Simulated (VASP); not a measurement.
# K₈Cl₇: saddle point by the improved dimer method

K₈Cl₇, defect, 15 atoms in the cell. PBE, improved dimer method; PAW potentials K_sv, Cl (PBE set).

Path: a Cl atom hops into a neighbouring Cl vacancy; Charge of the cell: 1; Atoms free in the vibrations (from 0): 1, 3, 5, 7, 8.

## Input

INCAR.step1:
```
PREC = Accurate
ENCUT = 300
EDIFF = 1E-7
ISMEAR = 0
SIGMA = 0.05
LREAL = F
LASPH = T
NELM = 100
ALGO = Normal
LWAVE = F
LCHARG = F
ISYM = 0
NELECT = 120.0
KPAR = 4
IBRION = 2
NSW = 100
ISIF = 2
EDIFFG = -0.005
POTIM = 0.5
```

INCAR.step2, as INCAR.step1 but for:
```
- EDIFF = 1E-7
- EDIFFG = -0.005
+ EDIFF = 1E-6
+ EDIFFG = -0.02
```

INCAR.step3, as INCAR.step2 but for:
```
- IBRION = 2
- NSW = 100
- ISIF = 2
- POTIM = 0.5
+ IBRION = 44
+ NSW = 600
```

INCAR.step4, as INCAR.step3 but for:
```
- EDIFF = 1E-6
- IBRION = 44
- NSW = 600
- EDIFFG = -0.02
+ EDIFF = 1E-7
+ IBRION = 5
+ NFREE = 2
+ POTIM = 0.015
+ NSW = 1
```

KPOINTS:
```
k-points
0
Gamma
  2 2 2
```

POSCAR.step1:
```
K8Cl7
1.0
    7.6783920000      0.0000000000      0.0000000000
    0.0000000000      7.6783920000      0.0000000000
    0.0000000000      0.0000000000      7.6783920000
K Cl
8 7
Direct
    0.0000000000      0.0000000000      0.0000000000
    0.0000000000      0.0000000000      0.5000000000
    0.0000000000      0.5000000000      0.0000000000
    0.0000000000      0.5000000000      0.5000000000
    0.5000000000      0.0000000000      0.0000000000
    0.5000000000      0.0000000000      0.5000000000
    0.5000000000      0.5000000000      0.0000000000
    0.5000000000      0.5000000000      0.5000000000
    0.2500000000      0.2500000000      0.7500000000
    0.2500000000      0.7500000000      0.2500000000
    0.2500000000      0.7500000000      0.7500000000
    0.7500000000      0.2500000000      0.2500000000
    0.7500000000      0.2500000000      0.7500000000
    0.7500000000      0.7500000000      0.2500000000
    0.7500000000      0.7500000000      0.7500000000
```

POSCAR.step2:
```
K8Cl7
1.0
    7.6783920000      0.0000000000      0.0000000000
    0.0000000000      7.6783920000      0.0000000000
    0.0000000000      0.0000000000      7.6783920000
K Cl
8 7
Direct
    0.0000000000      0.0000000000      0.0000000000
    0.0000000000      0.0000000000      0.5000000000
    0.0000000000      0.5000000000      0.0000000000
    0.0000000000      0.5000000000      0.5000000000
    0.5000000000      0.0000000000      0.0000000000
    0.5000000000      0.0000000000      0.5000000000
    0.5000000000      0.5000000000      0.0000000000
    0.5000000000      0.5000000000      0.5000000000
    0.2500000000      0.2500000000      0.2500000000
    0.2500000000      0.7500000000      0.2500000000
    0.2500000000      0.7500000000      0.7500000000
    0.7500000000      0.2500000000      0.2500000000
    0.7500000000      0.2500000000      0.7500000000
    0.7500000000      0.7500000000      0.2500000000
    0.7500000000      0.7500000000      0.7500000000
```

POSCAR.step3:
```
K8Cl7                                   
1.0
    7.6783920000      0.0000000000      0.0000000000
    0.0000000000      7.6783920000      0.0000000000
    0.0000000000      0.0000000000      7.6783920000
K Cl
8 7
Direct
    0.9949767124      0.9830034450      1.0171731682
    0.9851119329      0.9854113848      0.5165713135
    0.9843988082      0.5097354397      1.0138306586
    0.9952446993      0.5139987354      0.5162144838
    0.5096070044      0.9879202368      1.0133359412
    0.5123903498      0.9878471505      0.5165114538
    0.5128343205      0.5098191311      1.0161473709
    0.5174360629      0.5148288653      0.5158168552
    0.2496238039      0.2513078896      0.5215549615
    0.2492977791      0.7494075346      0.2691936330
    0.2476911061      0.7492817520      0.7692550634
    0.7514697452      0.2502383270      0.2683282696
    0.7425919048      0.2526601243      0.7644566964
    0.7456462163      0.7507276272      0.2684614265
    0.7488339981      0.7472038168      0.7669699587

    0.0003975502      0.0003964413      0.1115342514
    0.0003972664      0.0003971460      0.0254520333
    0.0003966441     -0.0003968679      0.1115349678
    0.0003966556     -0.0003968250      0.0254523306
   -0.0003969920      0.0003966844      0.1115344863
   -0.0003967190      0.0003970957      0.0254516223
   -0.0003973012     -0.0003966291      0.1115343159
   -0.0003970752     -0.0003972260      0.0254517913
   -0.0000000674      0.0000001242     -0.9589048928
   -0.0000001532      0.0000000292      0.0684933366
   -0.0000000593     -0.0000001182      0.0684931455
    0.0000000115      0.0000001673      0.0684931525
    0.0000002205      0.0000000273      0.0684931047
    0.0000000941     -0.0000000534      0.0684931605
   -0.0000000749      0.0000000043      0.0684931941
```

POSCAR.step4:
```
K8Cl7
1.0
    7.6783920000      0.0000000000      0.0000000000
    0.0000000000      7.6783920000      0.0000000000
    0.0000000000      0.0000000000      7.6783920000
K Cl
8 7
Selective dynamics
Direct
    0.9843247451      0.9840900018      0.0168785166  F F F
    0.9804888973      0.9835130759      0.5172676105  T T T
    0.9842838971      0.5138818160      0.0164014559  F F F
    0.9827901368      0.5193382897      0.5164886762  T T T
    0.5155590995      0.9845770775      0.0170924818  F F F
    0.5164909975      0.9802767162      0.5165824440  T T T
    0.5135157240      0.5156466389      0.0169750313  F F F
    0.5190472391      0.5164732995      0.5174353488  T T T
    0.2498899485      0.2499870899      0.5179574488  T T T
    0.2500648609      0.7494915739      0.2578984609  F F F
    0.2503282993      0.7494877297      0.7758484991  F F F
    0.7503893081      0.2492953303      0.2578182395  F F F
    0.7500412813      0.2490663799      0.7760422564  F F F
    0.7499812133      0.7490198908      0.2615228323  F F F
    0.7499587963      0.7492465500      0.7716119523  F F F
```

POSCAR.step5:
```
K8Cl7
1.0
    7.6783920000      0.0000000000      0.0000000000
    0.0000000000      7.6783920000      0.0000000000
    0.0000000000      0.0000000000      7.6783920000
K Cl
8 7
Selective dynamics
Direct
    0.9894301280      0.9894301500      0.9894300142  F F F
    0.9894300080      0.9894301014      0.5105699138  T T T
    0.9894300296      0.5105698723      0.9894300121  F F F
    0.9894300379      0.5105698740      0.5105699398  T T T
    0.5105699723      0.9894300854      0.9894301021  F F F
    0.5105699054      0.9894300971      0.5105699501  T T T
    0.5105699115      0.5105699106      0.9894300408  F F F
    0.5105699274      0.5105698113      0.5105699202  T T T
    0.2500000070      0.2500000088      0.7500000068  T T T
    0.2499999958      0.7500000176      0.2500000216  F F F
    0.2499999902      0.7500000111      0.7500000192  F F F
    0.7500000078      0.2500000150      0.2500000112  F F F
    0.7500000165      0.2500000104      0.7500000212  F F F
    0.7500000322      0.7500000145      0.2500000202  F F F
    0.7500000304      0.7500000205      0.7500000067  F F F
```

Commands (each step's output is kept before the next begins):
```
cat potpaw_PBE.64/K_sv/POTCAR potpaw_PBE.64/Cl/POTCAR > POTCAR
cp INCAR.step1 INCAR
cp POSCAR.step1 POSCAR
mpirun -np 8 vasp_std > vasp.out
cp INCAR.step2 INCAR
cp POSCAR.step2 POSCAR
mpirun -np 8 vasp_std > vasp.out
# the block under the positions in POSCAR is the starting axis: the straight line between the two relaxed ends
cp INCAR.step3 INCAR
cp POSCAR.step3 POSCAR
mpirun -np 8 vasp_std > vasp.out
# POSCAR: the saddle point
cp INCAR.step4 INCAR
cp POSCAR.step4 POSCAR
mpirun -np 8 vasp_std > vasp.out
# POSCAR: the relaxed minimum
cp POSCAR.step5 POSCAR
mpirun -np 8 vasp_std > vasp.out
```

## Result

- Barrier (eV): 0.293
- Barrier with zero-point energies (eV): 0.305
- Imaginary frequency (cm⁻¹): 53
- Imaginary modes at the saddle: 1
- Attempt frequency (THz): 0.8
- Force evaluations of the dimer: 40
- Largest force left (eV/Å): 0.0184

Vibrations (cm⁻¹; a negative value is imaginary):

| Mode | Minimum | Saddle |
|---|---|---|
| 1 | 140 | 220 |
| 2 | 135 | 218 |
| 3 | 120 | 186 |
| 4 | 114 | 132 |
| 5 | 114 | 126 |
| 6 | 108 | 118 |
| 7 | 108 | 99 |
| 8 | 92 | 99 |
| 9 | 92 | 94 |
| 10 | 88 | 93 |
| 11 | 63 | 87 |
| 12 | 63 | 58 |
| 13 | 61 | 58 |
| 14 | 57 | 15 |
| 15 | 48 | -53 |

Harmonic rate, classical:

| Temperature (K) | Jumps per second |
|---|---|
| 300 | 9.1e+06 |
| 600 | 2.6e+09 |

The cell is KCl (16 atoms) with one Cl atom missing.

Limits: the cell holds 15 atoms, so the vacancy or interstitial meets its own images and the barrier isn't that of a lone defect; the cell is charged against a uniform background; the barrier compares two equally charged cells; the attempt frequency counts five atoms alone, the hopping one and four around it, while all others are held.

VASP 6.6.1 took 733 s on 8 cores (Intel Xeon 6975P-C (Granite Rapids)), a shared host.
